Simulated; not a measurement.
The elements of this relaxed trial crystal are hidden behind letters.

```
lattice vectors (Å)
   6.1445    0.0000    0.0000
   0.0000    6.1445    0.0000
   0.0000    0.0000    6.1445
fractional positions
X 0.0000 0.0000 0.0000
Z 0.5000 0.0000 0.5000
Z 0.0000 0.5000 0.5000
Z 0.5000 0.5000 0.0000
Q 0.7554 0.7554 0.2446
Q 0.7554 0.2446 0.7554
Q 0.2446 0.7554 0.7554
Q 0.2446 0.2446 0.2446
```

All numbers below come from DFT PBE, scalar-relativistic, plane waves, PAW. The final run on the 8-atom cell used 420 eV, a Γ-centred 6×6×6 mesh, 0.02 eV smearing and no spin polarisation.

| Item | Value |
| --- | --- |
| Space group | P-43m (No. 215) |
| Conventional cell | a = 6.144 Å |
| Volume per atom | 29.00 Å³ |
| Density | 4.85 g/cm³ |
| Formation energy | −0.786 eV/atom |
| Gap on the 6×6×6 mesh of the 8-atom cell | 0.99 eV |

Energies are uncorrected and count from the elements' standard states at the same level.

Problem. X is an s-block element of period 3, Z is a d-block element of period 5 and Q is a p-block element of period 4. Which elements are they?

Solution. X = Mg, Z = Cd, Q = Se, so the formula is MgCd3Se4. Density times volume gives a mean mass of 4.85 × 29.00/1.6605 = 84.7 u per atom, and this set has 84.7 u. Mg has 4 Se at 2.60 Å; Cd has 4 Se at 2.68 Å; Se has 1 Mg at 2.60 Å and 3 Cd at 2.68 Å. Other sets within the hints have nearly the same mass, so mass alone doesn't settle it; this one was computed.

Kohn–Sham gaps at this level usually fall short of measured ones. Symmetry constrained the relaxation, so the result can be a saddle point.

Cost: of two of the runs behind this (PBE cell relaxation; inputs of 8 atoms), the shorter took 22 s of wall time and the longer 2.9 min, on one thread of Arm Neoverse V1. Launch command: `dft run input.yaml --threads 1 --pin off --max-ram 2560MiB --backend cpu --events-out ev --progress --plain --runs-dir out`. The hosts were shared, and the program was a development build.
